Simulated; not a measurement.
All numbers below come from an electronic-structure code, DFT PBE, scalar-relativistic, plane waves, PAW. All cells share a 420 eV cutoff and Γ-centred k meshes spaced at most about 0.3 Å⁻¹ (about 0.25 or finer for metals, 2π included). No spin polarisation in the final relaxations.

All energies are static (0 K, no zero-point motion). All come from trial cells, and lower structures may exist.

Problem. These unrelaxed guesses for SiCl₂ are each relaxed within their symmetry. Order them by the energy at which they end, lowest first.
A.

```
Si Cl
1.0
     2.92874    0.00000    0.00000
    -1.46437    2.53636    0.00000
     0.00000    0.00000   13.02608
Si Cl
1 2
Cartesian
  0.0000 0.0000 6.5130
  1.4644 0.8455 7.8842
  1.4644 0.8455 5.1419
```

B.

```
Si Cl
1.0
    -1.94167    1.94167    4.89494
     1.94167   -1.94167    4.89494
     1.94167    1.94167   -4.89494
Si Cl
1 2
Direct
  0.00000 0.00000 0.00000
  0.67175 0.67175 0.00000
  0.32825 0.32825 0.00000
```

C.

```
Si Cl
1.0
     5.44946    0.00000    0.00000
    -2.72473    4.71937    0.00000
     0.00000    0.00000    2.76359
Si Cl
1 2
Cartesian
  0.0000 0.0000 2.5180
  0.0000 3.1462 1.1237
  2.7247 1.5731 1.1237
```

D.

```
Si Cl
1.0
     5.45436    0.00000    0.00000
     0.00000    5.45436    0.00000
     0.00000    0.00000    5.45436
Si Cl
2 4
Direct
  0.00000 0.00000 0.00000
  0.50000 0.50000 0.50000
  0.25000 0.25000 0.25000
  0.25000 0.75000 0.75000
  0.75000 0.75000 0.25000
  0.75000 0.25000 0.75000
```

Solution. D (ends in Pn-3m, anti-cuprite type, 0 meV/atom), A (ends in P-6m2, 66 meV/atom), B (ends in I4/mmm, 194 meV/atom), C (ends in P6/mmm, 0.64 eV/atom).

Weakly bound directions are ill-defined at this level, which has no dispersion term (P-6m2, I4/mmm, P6/mmm), and this can change margins and order among such cells. A magnetic state wasn't ruled out in cells without spin, among them P6/mmm. Cells relaxed within their symmetry can be saddle points. The part of the Crystallography Open Database at hand lists SiCl2 in space group No. 15, which no cell shown has. Some types were kept out of the candidates beforehand, so the set may lack a known form.

Cost: 4 of the runs behind this (PBE cell relaxation; inputs of 3 to 6 atoms) needed 41 s to 2.7 min of wall time each, on one thread of Intel Xeon at 2.5 GHz (Skylake/Cascade Lake). Launch command: `dft run input.yaml --threads 1 --pin off --max-ram 2560MiB --backend cpu --events-out ev --progress --plain --runs-dir out`. The hosts were shared, and the program was a development build.
